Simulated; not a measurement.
LiGaO2, ordered on the rocksalt lattice (R-3m) with 4 atoms a cell, relaxed with r2SCAN, was run under altered settings. All numbers are computed, without spin polarisation but where a row says otherwise.

```
CELL_PARAMETERS angstrom
1.45384 0.83938 4.80238
-1.45384 0.83938 4.80238
0.00000 -1.67875 4.80238
ATOMIC_POSITIONS crystal
Li 0.00000 0.00000 0.00000
Ga 0.50000 0.50000 0.50000
O 0.24149 0.24149 0.24149
O 0.75851 0.75851 0.75851
```

The base run's other keys:
```yaml
kpoints:
  mp_grid: { grid: [4, 4, 4] }
hamiltonian:
  xc: hse06
scf:
  occupations: { method: fixed }
  n_extra_bands: 5
```

It takes 15 iterations with 677 plane waves at 420 eV and 13 k points, and leaves a mean stress of -0.42 GPa. The gap over this mesh is 5.957 eV. It ran on 4 threads of Intel(R) Xeon(R) Platinum 8259CL CPU @ 2.50GHz (Skylake/Cascade Lake), with other jobs on the host.

Outcomes, with energy and stress as changes against the base:
```csv
setting,outcome,ΔF (meV/atom),Δ mean stress (GPa),gap on the mesh (eV),iterations,wall time
"PBE hybrid, exx coeff 1.5, omega 0.3 1/Å",refused,–,–,–,–,0.02 s
"PBE hybrid, exx coeff -0.2, omega 0.3 1/Å",refused,–,–,–,–,0.03 s
hamiltonian.dispersion: d4,converged,-205,-3.8,5.957,15,12 s
```
A dash marks a value that wasn't obtained or can't be compared. Stress is positive in compression. The base took 12 s.

- PBE hybrid, exx coeff 1.5, omega 0.3 1/Å. The input is refused before any iteration. Error: invalid value for `hamiltonian.xc.exx.coeff`: must be finite and in (0, 1]; got 1.5
- PBE hybrid, exx coeff -0.2, omega 0.3 1/Å. The input is refused before any iteration. Error: invalid value for `hamiltonian.xc.exx.coeff`: must be finite and in (0, 1]; got -0.2
- hamiltonian.dispersion: d4. The free energy moves by -205 meV an atom, the mean stress by -3.8 GPa and the gap on the mesh by 0.000 eV (to 5.957). A pairwise correction adds to energy, forces and stress and leaves the bands alone.

The program warns that its thresholds are loose for a hybrid's stress.

The meshes of the hybrids are coarse, so their gaps aren't converged to the digits shown.
